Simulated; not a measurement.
# A free layer of HgTe

The task here is to estimate one member of a computed series from the others.

Method: DFT PBE+D3(BJ), scalar-relativistic, plane waves, PAW.

## Starting point

Symmetry: P3m1, No. 156, trigonal system. Conventional cell: a = 4.694 Å, b = 4.694 Å, c = 28.000 Å, α = 90.00°, β = 90.00°, γ = 120.00°. Hg (site symmetry 3m) has 3 Te at 2.77 Å as nearest neighbours. Te (site symmetry 3m) has 3 Hg at 2.77 Å as nearest neighbours.

As a file:

```xyz
2
Lattice="4.6943 0.0000 0.0000 -2.3472 4.0654 0.0000 0.0000 0.0000 28.0000" Properties=species:S:1:pos:R:3 pbc="T T T"
Hg    0.0000    2.7103   14.2782
Te    2.3472    1.3551   13.7218
```

This is the layer as relaxed in an earlier run (-20793.7246 eV a cell), gap on the mesh 0.15 eV (a mesh can miss band crossings, so it may be none).

Set-up of the first run:

File input.yaml:

```yaml
crystal:
  lattice:
    - [4.7882131441, 0.0, 0.0]
    - [-2.394106572, 4.1467142215, 0.0]
    - [0.0, 0.0, 28.0]
  atoms:
    - { symbol: Hg, position: [0.3333333333, 0.6666666667, 0.5099374535] }
    - { symbol: Te, position: [0.6666666667, 0.3333333333, 0.4900625465] }
  periodic: [true, true, false]
basis:
  ecutwfc: 420
kpoints:
  mp_grid: { grid: [9, 9, 1] }
  band_path:
    path:
      - [0, 0, 0]
      - [0.5, 0, 0]
      - [0.333333333333, 0.333333333333, 0]
      - [0, 0, 0]
    npoints: 8
hamiltonian:
  xc: pbe
  dispersion: d3bj
scf:
  occupations: { method: gaussian, width: 0.01 }
output:
  forces: true
  stress: true
  eigenvalues: true
relax:
  adjacent_minimum: "off"
  f_tol: 0.01
  max_steps: 40
```

Among the steps run: +2 % Biaxial strain; -2 % Biaxial strain; +4 % Biaxial strain; -4 % Biaxial strain; Biaxial strain: +7 %.

One table of the session follows, with a row left open; its other results are not shown here.

It belongs to the step «Response to biaxial strain». 

```
strain (%)  energy (meV/cell)  thickness (Å)
        -4               82.9          0.749
        -2                  ?              ?
         0                0.0          0.556
        +2               17.4          0.436
        +4               67.2          0.362
        +7              194.6          0.222
```

Estimate the missing values for strain (%) = -2.

Worked estimate for «energy (meV/cell)». A straight line through the neighbours (-4, 82.9) and (0, 0.0) gives 82.9 + (0.0 − 82.9) × (-2 + 4) / (0 + 4) = 41.5; a parabola fitted to 3 rows on both sides gives 21.8.

**Answer.** energy (meV/cell): 20.3; thickness (Å): 0.645. In «energy (meV/cell)» the line misses by +21.2 and the parabola by +1.5.

Caveats from the session: Warnings in the runs' records: stress scf threshold loose.

Timing: 8 of the runs behind this (inputs of 2 atoms) took 41 s to 2.6 min of wall time each (median 53 s), on one thread of Intel Xeon Platinum 8259CL (Skylake/Cascade Lake), where recorded. Of these: PBE+D3(BJ) relaxation (5 runs), 41 to 54 s each; PBE+D3(BJ) single point, 52 s; PBE+D3(BJ) cell relaxation, 2.6 min. Launch command of the longest: `dft run input.yaml --threads 1 --pin off --max-ram 2560MiB --backend cpu --events-out ev --progress --plain --runs-dir out`. This isn't a like-for-like benchmark. Some hosts were shared, so the times are rough. The program was a development build.
